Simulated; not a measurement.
Method: DFT PBE, scalar-relativistic, plane waves, PAW. Settings: cutoff 420 eV, Γ-centred meshes spaced at most about 0.3 Å⁻¹ (2π included), Gaussian smearing. No spin polarisation.

These are static total energies at zero pressure.

**Question.** Which of these relaxed structures of CdSb₂O₄ is the lowest in energy?
A. Space group C2/m (No. 12), monoclinic, a = 11.195 Å, b = 3.415 Å, c = 6.825 Å, β = 113.3°. Cd has 6 O at 2.35–2.36 Å; Sb is surrounded by 3 O at 2.02–2.12 Å; O on its first site is surrounded by 2 Sb at 2.12 Å and 1 Cd at 2.35 Å; O on its second site has 1 Sb at 2.02 Å and 2 Cd at 2.36 Å.
B. Space group P6mm (No. 183), hexagonal, a = 5.772 Å, c = 4.126 Å. Around Cd lie 2 O at 2.05–2.08 Å; Sb has 3 O at 2.02 Å; O on a site of symmetry 2mm has 2 Sb at 2.02 Å; O on a site of symmetry 6mm has 2 Cd at 2.05–2.08 Å.

**Answer.** A. The other, B, lies 108 meV/atom higher. Counting O atoms around Cd and Sb (those within 1.25 times the shortest such distance or 1.15 times the sum of covalent radii): A has Cd 6, Sb 3; B has Cd 2, Sb 3. Both come from invented guesses.

Weakly bound directions are ill-defined at this level, which has no dispersion term (C2/m, P6mm), and this can change margins and order among such cells. Spin–orbit coupling, which can matter for Sb, is left out. Cells relaxed within their symmetry can be saddle points. Some candidate types were left out of the draw beforehand, so a known form may be missing.
